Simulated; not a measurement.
**BaO (rocksalt): zero-pressure volume and bulk modulus with r²SCAN**

Aim: take the cell of BaO (rocksalt) to zero pressure with r²SCAN, then fit an equation of state.

Computed with an electronic-structure code (DFT r²SCAN, scalar-relativistic, plane waves, PAW, unless a step's input says otherwise).

**What was measured.**

From a printed reference work, textbook, for a bulk crystal of BaO: lattice constant a 5.539 Å.

How close the calculation comes is told below.

## (1) Starting point

Symmetry: Fm-3m, No. 225, cubic system. Conventional cell: a = 5.500 Å, b = 5.500 Å, c = 5.500 Å, α = 90.00°, β = 90.00°, γ = 90.00°. Ba (site symmetry m-3m) is surrounded by 6 O at 2.75 Å. Around O (site symmetry m-3m) lie 6 Ba at 2.75 Å.

Structure file:

```
Ba O
1.0
     0.00000    2.75000    2.75000
     2.75000    0.00000    2.75000
     2.75000    2.75000    0.00000
Ba O
1 1
Direct
  0.50000 0.50000 0.50000
  0.00000 0.00000 0.00000
```

At PBE, an earlier run found 3.02 GPa for this cell of 20.797 Å³/atom (8×8×8 mesh), gap on the mesh 1.97 eV. The cell is compressed at this level.

## (2) At the given cell

input.yaml reads:

```yaml
crystal:
  lattice:
    - [0.0, 2.7500011019, 2.7500011019]
    - [2.7500011019, 0.0, 2.7500011019]
    - [2.7500011019, 2.7500011019, 0.0]
  atoms:
    - { symbol: Ba, position: [0.5, 0.5, 0.5] }
    - { symbol: O, position: [0.0, 0.0, 0.0] }
basis:
  ecutwfc: 500
  ecutrho_ratio: 4
kpoints:
  mp_grid: { grid: [8, 8, 8] }
hamiltonian:
  xc: r2scan
scf:
  occupations: { method: gaussian, width: 0.05 }
output:
  forces: true
  stress: true
  eigenvalues: true
```

Run with:

```console
$ dft run input.yaml --threads 4 --pin off --max-ram 8192MiB --backend cpu --events-out ev --progress --plain --runs-dir out
```

Log (excerpt; [...] marks lines left out):

```text
Warning: RAYON_NUM_THREADS=4 ignored (pool sized by the plan → 4); use --threads N
[...]
Pseudopotentials: kind: paw
Pseudopotential: Ba, paw, valence charge 10, recommended cutoff 500 eV (meta_gga), Ba.paw
Pseudopotential: O, paw, valence charge 6, recommended cutoff 500 eV (meta_gga), O.paw
Functional definition: r2SCAN
[...]
Crystal: 2 atoms, lattice volume = 41.594 Å³
Basis set: ecut = 500 eV, 1067 PW (Γ), exchange–correlation on 120×120×120 points (64 copies of the dense FFT grid, shifted against one another)
Bands: 12, of which v1, the nominal top of the filled ones, is band 8 counted from 1 (7 counted from 0)
Symmetry: 48 space group operations
Space group: Fm-3m (ITA 225), of the structure as read, at distance tolerance 3.5e-5 Å
k-points: 29 of 512
[...]
SCF iter   1: F=—  HF=-6535.866884 eV  |F-HF|=—  |Δ(HF+E_count)|=         —  Δρ=9.77e-3  dr2=5.93e-2  dr2_τ=5.14e-2  ethr=1.77e-3  ⟨swp⟩=7.2  Hψ=2766  notcnv=0
[...]
SCF iter   7: F=-6535.956089 eV  HF=-6535.956089 eV  |F-HF|=6.29e-9  |Δ(HF+E_count)|=   5.94e-9  Δρ=4.32e-6  dr2=7.65e-9  dr2_τ=7.77e-10  ethr=6.25e-10  ⟨swp⟩=5.1  Hψ=1699  notcnv=0
[...]
SCF converged after 7 iterations
Free energy (F): -6535.956089 eV
[...]
E sigma→0 (E₀):  -6535.956089 eV
Fermi energy:    9.795126 eV
[...]
--- Forces (eV/Å), atoms counted from 1 ---
  atom   1  Ba     0.00000000    -0.00000000    -0.00000000
  atom   2  O     -0.00000000     0.00000000    -0.00000000
[...]
--- Stress (GPa, compression-positive) ---
        1.913819       0.000000       0.000000
        0.000000       1.913819      -0.000000
       -0.000000      -0.000000       1.913819
  P = ⅓ Tr σ = 1.9138 GPa (19.138 kbar)
--- Band table (eV; the first three rows and the last of 29) ---
  k-point 0: bands = ["-17.9323", "-7.4041", "-1.9907", "-1.9907", "-1.9907", "8.1066", "8.1066", "8.1066", "12.9395", "13.8153", "13.8153", "13.8153"]
[...]
```

Run time: 1.4 s. Hardware: 4 threads of Arm Neoverse V1, shared host; peak memory 0.42 GiB.

Read off: volume 20.797 Å³/atom, pressure 1.91 GPa, gap on the mesh 2.29 eV.

## (3) Stepping to 21.062 Å³/atom

input.yaml: that of step 2 with these lines changed.

```diff
@@ -2,5 +2,5 @@
   lattice:
-    - [0.0, 2.7500011019, 2.7500011019]
-    - [2.7500011019, 0.0, 2.7500011019]
-    - [2.7500011019, 2.7500011019, 0.0]
+    - [0.0, 2.7616472786, 2.7616472786]
+    - [2.7616472786, 0.0, 2.7616472786]
+    - [2.7616472786, 2.7616472786, 0.0]
   atoms:
```

Run with:

```console
$ dft run input.yaml --threads 4 --pin off --max-ram 8192MiB --backend cpu --events-out ev --progress --plain --runs-dir out
```

Log:

```text
Warning: RAYON_NUM_THREADS=4 ignored (pool sized by the plan → 4); use --threads N
Engine: dft, aarch64-unknown-linux-gnu
Pseudopotentials: kind: paw
Pseudopotential: Ba, paw, valence charge 10, recommended cutoff 500 eV (meta_gga), Ba.paw
Pseudopotential: O, paw, valence charge 6, recommended cutoff 500 eV (meta_gga), O.paw
Functional definition: r2SCAN
  parameter k0 = 0.174
  parameter k1 = 0.065
  parameter a1 = 4.9479
  exchange = r2scan_x(k0 = k0, k1 = k1, a1 = a1)
  correlation = r2scan_c
Crystal: 2 atoms, lattice volume = 42.124 Å³
Basis set: ecut = 500 eV, 1067 PW (Γ), exchange–correlation on 120×120×120 points (64 copies of the dense FFT grid, shifted against one another)
Bands: 12, of which v1, the nominal top of the filled ones, is band 8 counted from 1 (7 counted from 0)
Symmetry: 48 space group operations
Space group: Fm-3m (ITA 225), of the structure as read, at distance tolerance 3.5e-5 Å
k-points: 29 of 512
Non-local potential: Ba, projectors of the file, l = 0: 3, l = 1: 2, l = 2: 2, l = 3: 2
Non-local potential: O, projectors of the file, l = 0: 2, l = 1: 2, l = 2: 1
PAW form: soft (Blöchl's): semilocal exchange-correlation on the pseudo side does not see the compensation charge
PAW frozen core: Ba, regenerated for the run's functional (the file was generated under x = pbe(κ = 0.804, μ = 0.2195149727645171), c = pbe(β = 0.06672455060314922))
PAW frozen core: O, regenerated for the run's functional (the file was generated under x = pbe(κ = 0.804, μ = 0.2195149727645171), c = pbe(β = 0.06672455060314922))
PAW one-centre angular grid: Ba, 302 points (default); XC on 160 Gauss nodes
PAW one-centre angular grid: O, 302 points (default); XC on 160 Gauss nodes
Initial density: superposition of atomic densities (neutral atoms: chi_scale 0, normalization atom), corrected by the library's trained network
Initial wavefunctions: pseudopotential atomic-orbital guess
Functional: x = r2scan, c = r2scan; τ floored in thin density (d = 2e-4 eV/Å³)
SCF iter   1: F=—  HF=-6535.873589 eV  |F-HF|=—  |Δ(HF+E_count)|=         —  Δρ=9.70e-3  dr2=5.97e-2  dr2_τ=5.00e-2  ethr=1.77e-3  ⟨swp⟩=7.3  Hψ=2788  notcnv=0
preconditioner: auto → none  [insulator: Δε(μ)=2.566 eV  Ē_g=14.247 eV  σ=0.050 eV  W_gap=1.00  n_scr=14 (ndim 8)  ℏωp=21.4 eV  f_vac=0.000  D(μ)=0.00/eV (n_scr^D=0)  ε∞_Penn≈3.3]
SCF iter   2: F=—  HF=-6535.969991 eV  |F-HF|=—  |Δ(HF+E_count)|=   9.64e-2  Δρ=1.19e-2  dr2=4.45e-2  dr2_τ=7.74e-3  ethr=3.73e-4  ⟨swp⟩=3.0  Hψ=981  notcnv=0
SCF iter   3: F=—  HF=-6535.960814 eV  |F-HF|=—  |Δ(HF+E_count)|=   9.18e-3  Δρ=2.18e-3  dr2=1.35e-3  dr2_τ=1.42e-4  ethr=2.78e-4  ⟨swp⟩=2.5  Hψ=565  notcnv=0
SCF iter   4: F=—  HF=-6535.960670 eV  |F-HF|=—  |Δ(HF+E_count)|=   1.44e-4  Δρ=5.96e-4  dr2=5.55e-5  dr2_τ=1.08e-5  ethr=8.43e-6  ⟨swp⟩=2.2  Hψ=626  notcnv=0
SCF iter   5: F=—  HF=-6535.960680 eV  |F-HF|=—  |Δ(HF+E_count)|=   1.04e-5  Δρ=8.62e-5  dr2=2.00e-6  dr2_τ=2.35e-7  ethr=3.47e-7  ⟨swp⟩=2.0  Hψ=442  notcnv=0
SCF iter   6: F=—  HF=-6535.960682 eV  |F-HF|=—  |Δ(HF+E_count)|=   1.98e-6  Δρ=2.00e-5  dr2=1.62e-7  dr2_τ=1.01e-8  ethr=1.25e-8  ⟨swp⟩=2.5  Hψ=568  notcnv=0
SCF iter   7: F=-6535.960682 eV  HF=-6535.960682 eV  |F-HF|=7.24e-9  |Δ(HF+E_count)|=   7.72e-9  Δρ=4.57e-6  dr2=8.78e-9  dr2_τ=8.66e-10  ethr=6.25e-10  ⟨swp⟩=5.2  Hψ=1731  notcnv=0
SCF 1 converged in 7 iterations: F = -6535.960682 eV  dr2 = 8.78e-9
SCF converged after 7 iterations
Free energy (F): -6535.960682 eV
Harris-Foulkes:  -6535.960682 eV  (|F-HF|=7.24e-9)
Internal energy: -6535.960682 eV  (E = F + TS)
E sigma→0 (E₀):  -6535.960682 eV
Fermi energy:    9.638995 eV
--- Per-component energies (eV) ---
  E_band       = -22.394984
  E_kinetic    = 346.446753
  E_local      = -558.980980  (includes V_loc(G=0)·N_el)
  E_nonlocal   = 103.209432
  E_hartree    = 200.302917
  E_xc         = -232.633443
  E_vxc        = -256.465836  (∫ρ·V_xc dr)
  E_paw        = -5411.074330  (= ΣΔE_a)
  E_vpaw       = -71.529041  (= ΣTr[D̂ρ^β])
  E_aug_tail   = 0.000967  (compensation charges beyond the density's cutoff)
  E_vtau       = 14.316082  (kinetic-family band-sum trace: ∫τ·v_τ [+ j·A + Jᵃ·Aᵃ] dr)
  E_ewald      = -983.270472
  E_core_change = 0.038475  (= ΣΔE_core)
  E_smearing   = -0.000000  (= −TS)
  E_closure    = 0.000000  (closes the sum)
  Σ components = -6535.960682   (vs F -6535.960682, Δ=0.00e0)
--- Forces (eV/Å), atoms counted from 1 ---
  atom   1  Ba     0.00000000    -0.00000000    -0.00000000
  atom   2  O     -0.00000000    -0.00000000    -0.00000000
  max |Σ_I F_I| component: 7.26e-30 eV/Å
--- Stress (GPa, compression-positive) ---
        0.873309       0.000000      -0.000000
       -0.000000       0.873309       0.000000
       -0.000000      -0.000000       0.873309
  P = ⅓ Tr σ = 0.8733 GPa (8.733 kbar)
--- Band table (eV; the first three rows and the last of 29) ---
  k-point 0: bands = ["-18.1068", "-7.5428", "-2.1924", "-2.1924", "-2.1924", "7.9677", "7.9677", "7.9677", "12.7017", "13.6456", "13.6456", "13.6456"]
  k-point 1: bands = ["-18.0669", "-7.6465", "-2.2390", "-2.2100", "-2.2100", "7.6802", "7.7896", "7.7896", "13.2607", "13.4745", "13.9166", "13.9166"]
  k-point 2: bands = ["-17.9682", "-7.8988", "-2.3449", "-2.2518", "-2.2518", "7.1206", "7.4029", "7.4029", "13.2398", "14.6623", "14.6623", "14.8773"]
  k-point 28: bands = ["-17.7426", "-7.9389", "-3.2848", "-3.2848", "-2.2816", "7.0692", "8.2411", "8.2411", "13.3874", "13.3874", "15.9920", "18.5456"]
```

It took 1.5 s on 4 threads of Arm Neoverse V1, shared host; peak memory 0.42 GiB.

Read off: volume 21.062 Å³/atom, pressure 0.87 GPa, mesh gap 2.34 eV.

## (4) Stepping to 21.300 Å³/atom

input.yaml: that of step 3 with these lines changed.

```diff
@@ -2,5 +2,5 @@
   lattice:
-    - [0.0, 2.7616472786, 2.7616472786]
-    - [2.7616472786, 0.0, 2.7616472786]
-    - [2.7616472786, 2.7616472786, 0.0]
+    - [0.0, 2.7720036919, 2.7720036919]
+    - [2.7720036919, 0.0, 2.7720036919]
+    - [2.7720036919, 2.7720036919, 0.0]
   atoms:
```

Run with:

```console
$ dft run input.yaml --threads 4 --pin off --max-ram 8192MiB --backend cpu --events-out ev --progress --plain --runs-dir out
```

Log (excerpt; [...] marks lines left out):

```text
Warning: RAYON_NUM_THREADS=4 ignored (pool sized by the plan → 4); use --threads N
[...]
Pseudopotentials: kind: paw
Pseudopotential: Ba, paw, valence charge 10, recommended cutoff 500 eV (meta_gga), Ba.paw
Pseudopotential: O, paw, valence charge 6, recommended cutoff 500 eV (meta_gga), O.paw
Functional definition: r2SCAN
[...]
Crystal: 2 atoms, lattice volume = 42.600 Å³
Basis set: ecut = 500 eV, 1067 PW (Γ), exchange–correlation on 120×120×120 points (64 copies of the dense FFT grid, shifted against one another)
Bands: 12, of which v1, the nominal top of the filled ones, is band 8 counted from 1 (7 counted from 0)
Symmetry: 48 space group operations
Space group: Fm-3m (ITA 225), of the structure as read, at distance tolerance 3.5e-5 Å
k-points: 29 of 512
[...]
SCF iter   1: F=—  HF=-6535.876750 eV  |F-HF|=—  |Δ(HF+E_count)|=         —  Δρ=9.66e-3  dr2=6.02e-2  dr2_τ=4.89e-2  ethr=1.77e-3  ⟨swp⟩=7.3  Hψ=2803  notcnv=0
[...]
SCF iter   7: F=-6535.961970 eV  HF=-6535.961970 eV  |F-HF|=6.88e-9  |Δ(HF+E_count)|=   9.57e-9  Δρ=4.41e-6  dr2=8.33e-9  dr2_τ=8.24e-10  ethr=6.25e-10  ⟨swp⟩=5.3  Hψ=1787  notcnv=0
[...]
SCF converged after 7 iterations
Free energy (F): -6535.961970 eV
[...]
E sigma→0 (E₀):  -6535.961970 eV
Fermi energy:    9.502587 eV
[...]
--- Forces (eV/Å), atoms counted from 1 ---
  atom   1  Ba     0.00000000    -0.00000000    -0.00000000
  atom   2  O     -0.00000000     0.00000000    -0.00000000
[...]
--- Stress (GPa, compression-positive) ---
       -0.000465       0.000000       0.000000
        0.000000      -0.000465      -0.000000
        0.000000      -0.000000      -0.000465
  P = ⅓ Tr σ = -0.0005 GPa (-0.005 kbar)
--- Band table (eV; the first three rows and the last of 29) ---
  k-point 0: bands = ["-18.2608", "-7.6636", "-2.3694", "-2.3694", "-2.3694", "7.8463", "7.8463", "7.8463", "12.4941", "13.4967", "13.4967", "13.4967"]
[...]
```

It took 1.4 s on 4 threads of Arm Neoverse V1, shared host; peak memory 0.42 GiB.

Read off: volume 21.300 Å³/atom, pressure 0.00 GPa, mesh gap 2.38 eV.

[end of part 1 of 2]
